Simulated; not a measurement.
# Structure search: one GaP2 candidate

Level of theory: DFT PBE, scalar-relativistic, plane waves, PAW. Cutoff 420 eV, Gaussian smearing, Γ-centred meshes. Cell and atoms relax first on a coarse mesh, the cell is then made exact in the group found at 0.06 to 0.08 Å, and last on a converged mesh; the steps can't lower the symmetry of their start. No spin polarisation.

The cell of GaP2 is invented: random cell by space group and Wyckoff sites (Pnnm, No. 58). Lengths were set from tabulated atomic sizes, so they are only a guess.

```xyz
6
Lattice="4.1893 0.0000 0.0000 0.0000 7.9245 0.0000 0.0000 0.0000 3.4272" Properties=species:S:1:pos:R:3 pbc="T T T"
Ga    2.0947    0.0000    1.7136
Ga    0.0000    3.9622    0.0000
P     0.7505    0.5790    0.0000
P     3.4389    7.3455    0.0000
P     2.8451    3.3832    1.7136
P     1.3442    4.5413    1.7136
```

The zero of energy is the elements' standard structures at the same level; no fitted shifts are applied. The references include black phosphorus.

Problem. Where does the relaxation end?

Solution. The symmetry stays Pnnm (No. 58). The end has the marcasite type. The volume per atom shrinks by 2.8 %, from 19.0 to 18.4 Å³. The shortest distance goes from 1.90 Å (P–P) to 2.10 Å (P–P). Conventional cell: a = 4.960 Å, b = 6.126 Å, c = 3.641 Å. Ga has 6 P at 2.54–2.55 Å; P is surrounded by 1 P at 2.10 Å and 3 Ga at 2.54–2.55 Å.

```yaml
crystal:
  lattice:
    - [4.96015, 0.00000, 0.00000]
    - [0.00000, 6.12563, 0.00000]
    - [0.00000, 0.00000, 3.64091]
  atoms:
    - { symbol: Ga, position: [0.50000, 0.00000, 0.50000] }
    - { symbol: Ga, position: [0.00000, 0.50000, 0.00000] }
    - { symbol: P, position: [0.16578, 0.10692, 0.00000] }
    - { symbol: P, position: [0.83422, 0.89308, 0.00000] }
    - { symbol: P, position: [0.66578, 0.39308, 0.50000] }
    - { symbol: P, position: [0.33422, 0.60692, 0.50000] }
```

Problem. How does it come out in energy, and is it a metal?

Solution. The energy over the elements is −0.04 eV/atom. The gap on the 6×6×8 mesh of the 6-atom cell is 0 eV (a metal).

A negative formation energy is needed for stability but isn't enough: competing phases decide.

The last run used Gaussian smearing of 0.10 eV. The reference form of P is held partly by dispersion forces, which this level lacks. A later test with randomly moved atoms came back to the same energy, though modes that don't fit the test's cell weren't probed.

Of two of the runs behind this (PBE cell relaxation; inputs of 6 atoms), the shorter took 31 s of wall time and the longer 43 s, on one thread of Intel Xeon 6975P-C (Granite Rapids). Launch command: `dft run input.yaml --threads 1 --pin off --max-ram 2560MiB --backend cpu --events-out ev --progress --plain --runs-dir out`. The hosts were shared, and the program was a development build.
